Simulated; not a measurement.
Level of theory: DFT PBE, scalar-relativistic, plane waves, PAW. Settings: cutoff 420 eV, Γ-centred meshes spaced at most about 0.3 Å⁻¹, and about 0.25 Å⁻¹ or finer for metals (2π included), Gaussian smearing. No spin polarisation.

Temperature and zero-point effects are left out.

Two forms of Si₃C were relaxed alike.

1.

```
Si C
1.0
     2.86491    0.00000    0.00000
     0.00000    5.10141    0.00000
     0.00000    0.00000    7.01714
Si C
6 2
Direct
  0.00000 0.26675 0.68494
  0.00000 0.73325 0.68494
  0.50000 0.24258 0.00000
  0.50000 0.75742 0.00000
  0.00000 0.73325 0.31506
  0.00000 0.26675 0.31506
  0.50000 0.84615 0.50000
  0.50000 0.15385 0.50000
```

2.

```
Si C
1.0
     3.63337   -6.64321    0.00000
     3.63337    6.64321    0.00000
     0.00000    0.00000    2.52921
Si C
6 2
Direct
  0.20635 0.79365 0.75000
  0.79365 0.20635 0.25000
  0.17057 0.45165 0.75000
  0.82943 0.54835 0.25000
  0.45165 0.17057 0.25000
  0.54835 0.82943 0.75000
  0.47050 0.52950 0.75000
  0.52950 0.47050 0.25000
```

Task: Which would you expect to be lower, and how large is the difference?

Result: Cell 1 is lower, by 81 meV/atom. Cell 1 has space group Pmmm (No. 47), 12.8 Å³/atom and no gap on its mesh; cell 2 has space group Cmcm (No. 63), 15.3 Å³/atom and no gap. Counting Si atoms around C (those within 1.25 times the shortest such distance or 1.15 times the sum of covalent radii), cell 1 has C 4 and cell 2 has C 2. Cell 1 holds Si–Si units of three or more atoms (shortest 2.38 Å) and C–C pairs (shortest 1.57 Å); cell 2 holds Si–Si chains (shortest 2.45 Å) and C–C chains (shortest 1.49 Å). The denser one is the lower, and pressure would at first widen the difference. Even the lower one lies +0.50 eV/atom against the reference forms of the elements (uncorrected), so neither is stable at this level. In cell 1, Si on a site of symmetry m has 2 C at 2.02 Å, 1 Si at 2.38 Å and 4 Si at 2.60–2.72 Å; around Si on a site of symmetry m2m lie 1 Si at 2.47 Å, 5 Si at 2.63–2.64 Å and 2 Si at 2.86 Å; around C lie 1 C at 1.57 Å and 4 Si at 2.02 Å. In cell 2, Si on a site of symmetry m2m is surrounded by 4 Si at 2.45–2.53 Å and 4 Si at 2.73 Å; Si on a site of symmetry m is surrounded by 1 C at 2.02 Å, 3 Si at 2.45–2.53 Å and 3 Si at 2.73–2.75 Å; C has 2 C at 1.49 Å and 2 Si at 2.02 Å. Origin: cell 1, invented, then shaken at random and relaxed again; cell 2, invented. The lowest form computed isn't among them: it has Si and C ordered on diamond sites, space group Pmmn (No. 59), 15.0 Å³/atom and lies 0.32 eV/atom below the best shown.

Cells relaxed within their symmetry can be saddle points. Some structure types and database cells were kept out of the candidates from the start, so a known form may be missing.
